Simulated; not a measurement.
## Relaxing TlF in the wurtzite type

First guess:

```yaml
crystal:
  lattice:
    - [3.70383, 0.00000, 0.00000]
    - [-1.85192, 3.20761, 0.00000]
    - [0.00000, 0.00000, 6.03725]
  atoms:
    - { symbol: Tl, position: [0.33333, 0.66667, 0.00000] }
    - { symbol: Tl, position: [0.66667, 0.33333, 0.50000] }
    - { symbol: F, position: [0.33333, 0.66667, 0.37600] }
    - { symbol: F, position: [0.66667, 0.33333, 0.87600] }
```

Theory: DFT, PBE, PAW with the program's default frozen-core files, scalar-relativistic.

Cell and atoms relax within the symmetry of the start on a 10×10×6 k mesh with 0.08 eV Fermi–Dirac smearing.

The start is built from a prototype, known or not as a phase of this compound; the cutoff is 420 eV.

Spin–orbit coupling is left out, though it moves levels of the heavy atoms by tenths of an eV or more.

Question: What is the pressure of the first guess?

Answer: 33.3 GPa.

Question: What does it relax to?

Answer: a = 4.460 Å, b = 4.460 Å, c = 6.769 Å, α = 90.00°, β = 90.00°, γ = 120.00° (conventional cell), 29.15 Å³ per atom:
Space group P6_3mc (No. 186). a = 4.460 Å, b = 4.460 Å, c = 6.769 Å, α = 90.00°, β = 90.00°, γ = 120.00°
```json
{"atom": "Tl", "site": "2b", "symmetry": "3m.", "x": "0.3333", "y": "0.6667", "z": "0.9932"}
{"atom": "F", "site": "2b", "symmetry": "3m.", "x": "0.3333", "y": "0.6667", "z": "0.3828"}
```

Question: How much energy does the relaxation release?

Answer: 744 meV/atom.

Time and hardware: the run behind this (4 atoms in its input) took 3 min of wall time on one thread (processor not recorded). The program was a development build.
